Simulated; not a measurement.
**Structure relaxation of Pt₂W**

These are results of an electronic-structure code, DFT PBE, scalar-relativistic, plane waves, PAW, not measurements. Cutoff 420 eV, Γ-centred k mesh, Gaussian smearing, no spin polarisation in the final step.

Pt₂W was placed on the 3R molybdenite structure type (R3m, No. 160), with W in place of Mo, Pt in place of S, at a guessed volume.

```yaml
crystal:
  lattice:
    - [1.48768, 0.85891, 5.76008]
    - [-1.48768, 0.85891, 5.76008]
    - [0.00000, -1.71783, 5.76008]
  atoms:
    - { symbol: Pt, position: [0.74840, 0.74840, 0.74840] }
    - { symbol: Pt, position: [0.58490, 0.58490, 0.58490] }
    - { symbol: W, position: [0.00000, 0.00000, 0.00000] }
```

Cell and atoms relax at zero pressure; the relaxation can't lower the symmetry of the start. After a coarse first stage the cell is made exact in the group found at 0.06 Å.

Formation energies are uncorrected and refer to the elements' standard structures at the same level.

Task: Describe the relaxed structure.

Result: It keeps R3m (No. 160). The result has the 3R molybdenite structure. Conventional cell: a = 2.844 Å, c = 20.302 Å. Pt on Wyckoff site a (1 atom of the primitive cell) has 3 W at 2.71 Å and 9 Pt at 2.84–2.94 Å; Pt on Wyckoff site a (1 atom of the primitive cell) is coordinated by 3 W at 2.72 Å and 9 Pt at 2.84–2.94 Å; W is coordinated by 6 Pt at 2.71–2.72 Å and 6 W at 2.84 Å.

Space group R3m:H (No. 160). a = 2.844 Å, b = 2.844 Å, c = 20.302 Å, α = 90.00°, β = 90.00°, γ = 120.00°
```json
{"atom": "Pt", "site": "3a", "symmetry": "3m", "x": "0.6667", "y": "0.3333", "z": "0.1065"}
{"atom": "Pt", "site": "3a", "symmetry": "3m", "x": "0.3333", "y": "0.6667", "z": "0.2268"}
{"atom": "W", "site": "3a", "symmetry": "3m", "x": "0.0000", "y": "0.0000", "z": "0.0000"}
```

Task: What are its volume, energy, density and gap?

Result: The volume per atom is 15.80 Å³, the density is 20.11 g/cm³ and the energy over the elements is -0.16 eV/atom. The gap on the 18×18×18 mesh is 0 eV (a metal).

The final run used a 18×18×18 mesh on its 3-atom cell and 0.10 eV smearing. The k mesh leaves about 4 meV/atom of noise in metals. Spin–orbit coupling is left out. A structure relaxed within its symmetry needn't be a true minimum. The steps took roughly 2.9 core-minutes in all.